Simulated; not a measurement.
**Si in zincblende GaN: two kinds of site compared**

Calculated with an electronic-structure code (density functional theory, PAW, plane waves); no spin–orbit coupling unless a column names it. Supercells of about 64 atoms, the single k point (¼, ¼, ¼) without its symmetry partners; each charge state relaxed with PBEsol, HSE06 on those atoms; monopole and alignment terms included (assumed dielectric constant 9.7). The valence top and gap of the host come from its small cell on a dense mesh, with the band extrema sought between the mesh points, lined up by the mean potential; the HSE06 gap is 3.00 eV. E₀ is the formation energy against the elements with the Fermi level at the valence top. One formula unit forms from the elements with ΔH = -1.11 eV.

```csv
site,change in Ga atoms,change in N atoms,charge q,E₀ (eV),moment (μB),nearest atoms at the end (Å)
Si started on a Ga site,-1,0,+1,-3.36,0 (no spin),"N 1.79, N 1.79, N 1.79, N 1.79"
Si started on a N site,0,-1,+1,4.68,2.0,"Ga 2.21, Ga 2.28, Ga 2.29, Ga 2.29"
Si started on a N site,0,-1,0,6.12,1.0,"Ga 2.20, Ga 2.21, Ga 2.22, Ga 2.27"
Si started on a N site,0,-1,−1,8.15,0 (no spin),"Ga 2.18, Ga 2.18, Ga 2.18, Ga 2.19"
```

With Δμ(Ga) + Δμ(N) = ΔH, both Δμ ≤ 0, a state costs E = E₀ − ΣΔn·Δμ + q·E_F. The potential of Si shifts all rows alike, so it doesn't bear on the site.

Q: At the Ga-rich limit (Δμ(Ga) = 0.00, Δμ(N) = -1.11 eV) with the Fermi level at mid-gap (1.50 eV), which site wins among these states?

A: Si started on a Ga site, q = +1: -1.86 eV; Si started on a N site, q = 0: 5.01 eV. The first lies 6.87 eV below the second.

Q: At the N-rich limit (Δμ(Ga) = -1.11, Δμ(N) = 0.00 eV) with the Fermi level at mid-gap (1.50 eV), which site wins among these states?

A: Si started on a Ga site, q = +1: -2.97 eV; Si started on a N site, q = 0: 6.12 eV. The first lies 9.09 eV below the second.

States whose charge sits in a host band, or whose spin is in doubt, are left out. One k point without its symmetry partners, a small cell and PBEsol atoms leave errors of several tenths of an eV. Sites or charges missing from the table could lie lower, so a margin could be narrower or wider. A negative energy means that the potential of Si must lie below its element's, or that the Fermi level can't stay there.

Cost: 9 of the runs behind this (HSE06 single point; inputs of 2 to 64 atoms) took 13 s to 5.9 min of wall time each (median 45 s), on 2 to 8 threads of Arm Neoverse V2 (where recorded), plus one NVIDIA GB200 or GB300 GPU for 4 of the runs. Some machines were shared, so the times are rough. The program was a development build.
